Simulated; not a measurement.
LaN (rocksalt), relaxed with r2SCAN in a PAW code. Space group Fm-3m (No. 225), cubic; conventional cell a = 5.306 Å, 18.67 Å³ an atom. Around La lie 6 N at 2.65 Å; around N lie 6 La at 2.65 Å.

The axes x, y and z are those of this cell:
```xyz
2
Lattice="0.0000 2.6528 2.6528 2.6528 0.0000 2.6528 2.6528 2.6528 0.0000" Properties=species:S:1:pos:R:3 pbc="T T T"
La    0.0000    0.0000    0.0000
N     2.6528    2.6528    2.6528
```

Unstrained: The HSE06 gap is direct at X: 0.787 eV. Meshes: HSE06 6×6×6. Strains are changes of length per length, and xy shears are angles. After each strain the atoms were relaxed again with r2SCAN within the symmetry that the strain leaves, so tilts or polar shifts that break it weren't tested; points keep the names that they have in the unstrained zone. No spin polarisation and no zero-point or thermal motion.

(1) Apply epitaxial +5.81 % in the xy plane, free normal strain -3.98 %. How far does the gap move, against the unstrained cell?

(2) Apply xy shear, engineering strain (angle) +5.25 %. How far does the gap move, against the unstrained cell?

(3) Estimate what isotropic -3.11 % on every length does to the gap.

(4) Order the strained cells by their HSE06 gap, smallest first.
A. epitaxial +5.81 % in the xy plane
B. xy shear, engineering strain (angle) +5.25 %
C. isotropic -3.11 % on every length

Answers

(1) HSE06: the gap goes from 0.787 to 0.445 eV (-0.342 eV).

(2) HSE06: the gap goes from 0.787 to 0.737 eV (-0.050 eV).

(3) HSE06: the gap goes from 0.787 to 0.162 eV (-0.625 eV).

(4) C (0.16 eV), A (0.44 eV), B (0.74 eV).

Spin-orbit coupling is left out.

The meshes of the hybrids are coarse, so their gaps aren't converged to the digits shown.

Run times: 4 timed runs behind this (HSE06 single point; inputs of 2 atoms) took 40 to 65 s of wall time each, on 2 to 4 threads of AMD EPYC 7R43 (Zen 3), where recorded. Launch command of the longest: `dft run input.yaml --threads 4 --pin off --max-ram 3686MiB --backend cpu --events-out ev --progress --plain --runs-dir out`. Some hosts were shared, and the program was a development build.
